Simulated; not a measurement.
## LiIrF5, a cell with a point defect

```xyz
7
Lattice="2.5777 4.4971 -0.0237 -2.5850 4.5013 0.0079 -2.6109 1.4936 4.6542" Properties=species:S:1:pos:R:3 pbc="T T T"
Li   -0.0586    3.0520    2.1890
Ir   -2.5109    4.4783    0.0638
F    -1.5903    2.7984    3.5201
F    -1.7280    6.2933    3.6181
F    -1.9734    8.9656    3.4006
F    -0.8816    7.7485    1.0885
F    -0.5443    1.4218    1.0954
```

The numbers come from plane-wave PAW DFT: PBE, spin-orbit coupling, 420 eV, 4×5×4 (shifted by 0.5, 0, 0 steps) k points, fermi-dirac occupations (width 0.011 eV). Nothing was relaxed.

Magnetic state (reached from a saved solution, and it need not be the lowest): Ir2 along (-0.40, -0.81, 0.42).

(1) Where is the largest force?

(2) Is the cell too large or too small?

(3) Metal or insulator? Give the gap.

(4) What is the formation energy?

Origin: a cell with a point defect, so it need not be a known compound. Caveats: an odd or shifted mesh can miss the band edges, so this level's true gap may be smaller; atoms or cell far from equilibrium; the SCF threshold is loose for a stress.

Results:

(1) The largest is on Ir2: 5.07 eV/Å, components (-0.46, 0.35, -5.04). It makes 124° with the line to a nearest neighbour, F6 at 1.87 Å.

(2) The pressure is -3.6 GPa (compression positive), so with the atoms held at these fractions the cell would first shrink; the forces are large, so a full relaxation may end otherwise. The principal stresses -4.7, -3.9, -2.2 GPa differ, so its shape would change too.

(3) The gap on the k mesh is 0.45 eV; the mesh may miss the band edges, so the true gap of this level can be smaller.

(4) -1.66 eV an atom against the elements' usual phases (free molecules for gases, crystals otherwise, with no correction for O₂ or N₂), so it is bound against them; other compounds may still compete. Relaxing would lower it.

Time and hardware: the run behind this (7 atoms in its input) needed 86 s of wall time on 4 threads (processor not recorded). The program was a development build.
